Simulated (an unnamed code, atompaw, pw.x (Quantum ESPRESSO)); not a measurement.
## From atom to crystal: PAW (atompaw) potential for Si

silicon (Si), PAW, made with atompaw 4.2.0.5 (LDA (PW92), scalar-relativistic). Core [Ne], reference 3s2 3p2. Waves: 3s (bound): rc 1.95 bohr; 3s channel at 0.25 Ry: rc 1.95 bohr; 3p (bound): rc 2.05 bohr; 3p channel at 0.05 Ry: rc 2.05 bohr; 3d channel at 0.05 Ry: rc 2.05 bohr; 3d channel at 1.75 Ry: rc 2.05 bohr. Local part: bessel scheme, radius 1.10 bohr. Core correction: smooth core density matched at 1.60 bohr. Augmentation charge: sinc compensation charge, radius 1.70 bohr; PAW radius 2.05 bohr; waves and projectors: custom rrkj vanderbiltortho.

Atomic tests: cutoffs needed: 8 Ry and 15 Ry (the cutoffs (Ry, on a coarse ladder) from which the occupation-weighted sum of valence levels, in a spherical-Bessel basis at the reference potential, stays within 10 and 1 mRy of its value at 400 Ry); ghost test: no extra level below or beside the all-electron valence levels (s, p, d, f tested) (spherical-Bessel basis up to 400 Ry, 20 bohr box); lowest eigenvalue of the overlap operator: 0.41 (s channel).

Crystal test: diamond Si in pw.x 7.5, no spin, 9³ k-points, Fermi–Dirac smearing 0.01 Ry, cutoffs 40/400 Ry. The lattice is a test structure that the element need not adopt, and mesh and smearing are coarse.

pw.x input:

```
&control
  calculation='scf', prefix='x', pseudo_dir='./', outdir='./tmp', tstress=.true., disk_io='low'
/
&system
  ibrav=0, nat=2, ntyp=1, ecutwfc=40, ecutrho=400, nbnd=11,
  occupations='smearing', smearing='fd', degauss=0.01
/
&electrons
  conv_thr=1e-09, mixing_beta=0.4, electron_maxstep=70
/
ATOMIC_SPECIES
Si 1.0 Si.UPF
CELL_PARAMETERS angstrom
  0.00000000 2.70050288 2.70050288
  2.70050288 0.00000000 2.70050288
  2.70050288 2.70050288 0.00000000
ATOMIC_POSITIONS crystal
Si 0.0000 0.0000 0.0000
Si 0.2500 0.2500 0.2500
K_POINTS automatic
9 9 9 0 0 0
```

```bash
pw.x < Si.scf.in > Si.scf.out
```

Problem. How does the run end?

Solution. It converges; the pressure is 0.05 GPa against -0.03 GPa from all-electron LAPW.  The log shows:

```
     iteration #  1     ecut=    40.00 Ry     beta= 0.40
     negative rho (up, down):  1.309E-02 0.000E+00
     total energy              =     -89.29805705 Ry
     estimated scf accuracy    <       0.06174281 Ry
     iteration #  2     ecut=    40.00 Ry     beta= 0.40
     negative rho (up, down):  1.890E-02 0.000E+00
     total energy              =     -89.29352620 Ry
     estimated scf accuracy    <       0.01558648 Ry
     iteration #  3     ecut=    40.00 Ry     beta= 0.40
     negative rho (up, down):  2.060E-02 0.000E+00
     total energy              =     -89.29464224 Ry
     estimated scf accuracy    <       0.00036061 Ry
     iteration #  4     ecut=    40.00 Ry     beta= 0.40
     negative rho (up, down):  2.063E-02 0.000E+00
     total energy              =     -89.29467197 Ry
     estimated scf accuracy    <       0.00002077 Ry
     iteration #  5     ecut=    40.00 Ry     beta= 0.40
     negative rho (up, down):  2.067E-02 0.000E+00
     total energy              =     -89.29467586 Ry
     estimated scf accuracy    <       0.00000119 Ry
     iteration #  6     ecut=    40.00 Ry     beta= 0.40
     negative rho (up, down):  2.067E-02 0.000E+00
     total energy              =     -89.29467587 Ry
     estimated scf accuracy    <       0.00000014 Ry
     iteration #  7     ecut=    40.00 Ry     beta= 0.40
     negative rho (up, down):  2.067E-02 0.000E+00
     the Fermi energy is     6.4589 ev
!    total energy              =     -89.29467589 Ry
     estimated scf accuracy    <          3.0E-10 Ry
     smearing contrib. (-TS)   =      -0.00038275 Ry
     The total energy is F=E-TS. E is the sum of the following terms:
     one-electron contribution =       5.86930251 Ry
     hartree contribution      =       1.07680900 Ry
     xc contribution           =      -5.64729530 Ry
     ewald contribution        =     -16.88912557 Ry
     one-center paw contrib.   =     -73.70398378 Ry
     convergence has been achieved in   7 iterations
     negative rho (up, down):  2.067E-02 0.000E+00
          total   stress  (Ry/bohr**3)                   (kbar)     P=        0.50
```

Cost: one of the runs behind this, made with atompaw, took 1.8 s (wall time) on one thread of Intel Xeon Platinum 8488C. Command: `atompaw < Si.input > Si.log`. The machine was shared with other jobs, which can slow a run.
